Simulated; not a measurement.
# What a trial cell of ZnAs3 relaxes into

Method: DFT PBE, scalar-relativistic, plane waves, PAW. Cutoff 420 eV, Γ-centred k mesh, Gaussian smearing, no spin polarisation in the final step.

ZnAs3 was placed on the anti-Na3As structure type (P6_3/mmc, No. 194), with Zn in place of As, As in place of Na, at a guessed volume.

```xyz
8
Lattice="4.8906 0.0000 0.0000 -2.4453 4.2354 0.0000 0.0000 0.0000 8.5441" Properties=species:S:1:pos:R:3 pbc="T T T"
Zn    0.0000    2.8236    2.1360
Zn    2.4453    1.4118    6.4081
As    0.0000    0.0000    2.1360
As    0.0000    0.0000    6.4081
As    0.0000    2.8236    4.9838
As    2.4453    1.4118    0.7117
As    0.0000    2.8236    7.8324
As    2.4453    1.4118    3.5603
```

Steps on the 6×6×2 mesh (8 atoms). 12 of 16 steps are shown, and the free energy counts from the last. Trial steps that were taken back and renewals of the plane-wave basis can be among the rows.

| step | ΔF (meV/atom) | V (Å³/atom) | P (GPa) | largest force component (eV/Å) |
| --- | --- | --- | --- | --- |
| 1 | 261.6 | 22.12 | -6.72 | 0.136 |
| 2 | 192.3 | 19.52 | -0.08 | 0.212 |
| 4 | 146.8 | 19.00 | 2.01 | 0.420 |
| 5 | 114.6 | 18.93 | 3.60 | 0.003 |
| 6 | 77.6 | 19.59 | 1.72 | 0.099 |
| 8 | 30.7 | 20.57 | -1.20 | 0.025 |
| 9 | 27.6 | 20.50 | -0.71 | 0.004 |
| 11 | 26.8 | 20.30 | 0.03 | 0.010 |
| 12 | 11.5 | 20.30 | 1.05 | 0.020 |
| 13 | 4.2 | 20.61 | 0.58 | 0.003 |
| 15 | 0.3 | 21.13 | 0.01 | 0.014 |
| 16 | 0.0 | 21.13 | 0.02 | 0.014 |

Steps on the 12×12×4 mesh (8 atoms). 5 of 7 steps are shown, and the free energy counts from the last.

```csv
step,ΔF (meV/atom),V (Å³/atom),P (GPa),largest force component (eV/Å)
1,6.6,21.13,0.08,0.064
2,2.2,21.91,-0.82,0.068
3,7.1,21.59,1.62,0.206
4,0.3,21.85,-0.02,0.032
7,0.0,21.80,0.01,0.000
```

A final relaxation ran on a 12×12×4 mesh. The relaxed crystal, P6_3/mmc (No. 194):

```
Zn As
1.0
     4.09461    0.00000    0.00000
    -2.04730    3.54603    0.00000
     0.00000    0.00000   12.01064
Zn As
2 6
Direct
  0.33333 0.66667 0.25000
  0.66667 0.33333 0.75000
  0.00000 0.00000 0.25000
  0.00000 0.00000 0.75000
  0.33333 0.66667 0.55204
  0.66667 0.33333 0.05204
  0.33333 0.66667 0.94796
  0.66667 0.33333 0.44796
```

For ZnAs3, the volume per atom is 21.80 Å³. The density is 5.53 g/cm³, the energy over the elements is 0.18 eV/atom and the gap on the 12×12×4 mesh is 0 eV (a metal).

The zero of energy is the elements' standard structures at the same level; no fitted shifts are applied.

The final run used a 12×12×4 mesh on its 8-atom cell and 0.10 eV smearing. For metals, differences of a few meV/atom aren't resolved.

Symmetry constrained the relaxation, so the result can be a saddle point.

Cost: 3 runs of about 7.5 core-minutes in all, on Arm Neoverse V2 (shared hosts).